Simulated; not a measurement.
Below is a relaxed structure of Cd₅HgSe₆. The cell was found from a structure generator's guess, not taken from experiment.

Computed with DFT PBE, scalar-relativistic, plane waves, PAW. Cutoff 420 eV, Γ-centred mesh, Gaussian smearing, no spin polarisation.

```xyz
12
Lattice="4.3907 0.0000 0.0000 -2.1954 3.8025 0.0000 0.0000 0.0000 21.5005" Properties=species:S:1:pos:R:3 pbc="T T T"
Cd    0.0000    2.5350    0.0203
Cd    0.0000    2.5350   14.3763
Cd    2.1954    1.2675    3.5901
Cd    2.1954    1.2675   10.8012
Cd    2.1954    1.2675   17.9484
Hg    0.0000    2.5350    7.2105
Se    0.0000    2.5350    2.7099
Se    0.0000    2.5350    9.9215
Se    0.0000    2.5350   17.0657
Se    2.1954    1.2675    6.2837
Se    2.1954    1.2675   13.4927
Se    2.1954    1.2675   20.6378
```

Formation energies are uncorrected and refer to the elements' standard structures at the same level. The references include crystalline Hg.

**Question.** What space group does it have?

**Answer.** P3m1 (No. 156), with Cd and Hg ordered on wurtzite sites. Conventional cell: a = 4.391 Å, c = 21.501 Å. Cd on its first site has 4 Se at 2.68–2.69 Å; around Cd on its second site lie 4 Se at 2.68–2.69 Å; Hg has 4 Se at 2.70–2.71 Å; around Se on its first site lie 4 Cd at 2.68–2.69 Å; 8 more sites not described.

**Question.** What is its formation energy per atom?

**Answer.** −0.561 eV/atom. Whether it is stable depends on the other phases of the system, which aren't compared here.

**Question.** Is it a metal?

**Answer.** No, the gap on the 12×12×2 mesh is 0.14 eV.

The last run used a 12×12×2 mesh (in the run's order of axes) for its 12-atom cell and Gaussian smearing of 0.01 eV. These runs have no spin–orbit coupling, which can matter for Hg. Kohn–Sham gaps at this level usually fall short of measured ones. The missing spin–orbit coupling can work the other way here. The reference form of Se is held partly by dispersion forces, which this level lacks. Small gaps are read on the mesh alone, and bands can cross between its points. Symmetry constrained the relaxation, so the result can be a saddle point.

Wall time of the runs with 12 atoms in the input, where recorded: PBE single point, 38 s; PBE cell relaxation (2 runs), 4.5 to 22 min each. They ran on one thread of Intel Xeon at 2.5 GHz (Skylake/Cascade Lake). Launch command: `dft run input.yaml --threads 1 --pin off --max-ram 2560MiB --backend cpu --events-out ev --progress --plain --runs-dir out`. This isn't a like-for-like benchmark. The hosts were shared, so the times are rough. The program was a development build.
